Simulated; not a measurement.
## Structure types of BP compared at 110 GPa

Structure types of BP are relaxed in primitive cells with their symmetry kept at 110 GPa, on PAW files; LAPW relaxes the small cells further and takes the PAW cell for the others (marked *). The enthalpy is E + pV at zero temperature, without zero-point motion. Only the types listed were tried, and differences under about 5 meV/atom are mesh noise. The real phase may be another.

Level of theory: DFT with PBE, scalar-relativistic, in the program; Fermi–Dirac smearing of 0.1 eV, no spin polarisation. LAPW: all electrons, basis error target 0.5 meV/atom; PAW: frozen-core files, cutoff 420 eV.

k meshes: rocksalt 17×17×17, CsCl 16×16×16, zincblende 17×17×17, wurtzite 13×13×7, NiAs 13×13×8.

Q: Which type is lowest in enthalpy, and by how much?

A: zincblende, 13 meV/atom below wurtzite. The whole table:

```
start type            ends as          a, b, c (Å)  V (Å³/atom)  H − H(lowest), LAPW (meV/atom)  same, PAW
  rocksalt    rocksalt, Fm-3m  3.838, 3.838, 3.838         7.06                           120.8      114.9
      CsCl        CsCl, Pm-3m  2.390, 2.390, 2.390         6.83                           748.7      741.4
zincblende  zincblende, F-43m  4.042, 4.042, 4.042         8.25                             0.0        0.0
 wurtzite*   wurtzite, P6_3mc  2.835, 2.835, 4.747         8.26                            12.9       12.7
     NiAs*     NiAs, P6_3/mmc  2.665, 2.665, 4.704         7.23                           379.2      373.7
```

Cost: 10 timed runs behind this (inputs of 2 to 4 atoms) needed 3.2 to 33 s of wall time each (median 14 s), on one thread of Intel Xeon 6975P-C (Granite Rapids). Launch command: `dft run input.yaml --threads 1 --pin off --max-ram 3584MiB --backend cpu --events-out ev --progress --plain --runs-dir out`. The hosts were shared with other jobs. The program was a development build.
